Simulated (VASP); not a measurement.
A run of VASP 6.6.1:

File INCAR:

```
PREC = Accurate
ENCUT = 520
EDIFF = 1E-6
ISMEAR = 1
SIGMA = 0.1
LREAL = False
LASPH = True
NELM = 100
ALGO = Normal
ISIF = 2
LWAVE = False
LCHARG = False
IBRION = 2
NSW = 60
EDIFFG = -0.01
KPAR = 2
```

KPOINTS

```
Automatic mesh
0
Gamma
  13 13 1
```

POSCAR

```
CoSi2
1.0
    3.8402969286      0.0000000000      0.0000000000
   -1.9201484643      3.3257946983      0.0000000000
    0.0000000000      0.0000000000     26.8960000000
Si Co
10 5
Direct
    0.6666666667      0.3333333333      0.2416716240
    0.3333333333      0.6666666667      0.2990779298
    0.0000000000      0.0000000000      0.3564842356
    0.6666666667      0.3333333333      0.4138905413
    0.3333333333      0.6666666667      0.4712968471
    0.0000000000      0.0000000000      0.5287031529
    0.6666666667      0.3333333333      0.5861094587
    0.3333333333      0.6666666667      0.6435157644
    0.0000000000      0.0000000000      0.7009220702
    0.6666666667      0.3333333333      0.7583283760
    0.0000000000      0.0000000000      0.2703747769
    0.3333333333      0.6666666667      0.3851873885
    0.6666666667      0.3333333333      0.5000000000
    0.0000000000      0.0000000000      0.6148126115
    0.3333333333      0.6666666667      0.7296252231
```

Potentials or basis: VASP PAW LDA potentials, release 64 (Si, Co).

Command:

```bash
$ cat potpaw_LDA.64/Si/POTCAR potpaw_LDA.64/Co/POTCAR > POTCAR
$ mpirun -np 2 vasp_std > vasp.out
```

Hardware: 2 MPI ranks on AMD EPYC 9R45 96-Core Processor (Zen 5) (shared host).

**Question.** How long does it take, and how much memory?

**Answer.** Run time: 40 min on 2 MPI ranks on AMD EPYC 9R45 96-Core Processor (Zen 5), on a shared host, peak memory 0.48 GiB a rank. Counts: scf iterations 260, k points 21, ion steps 22.
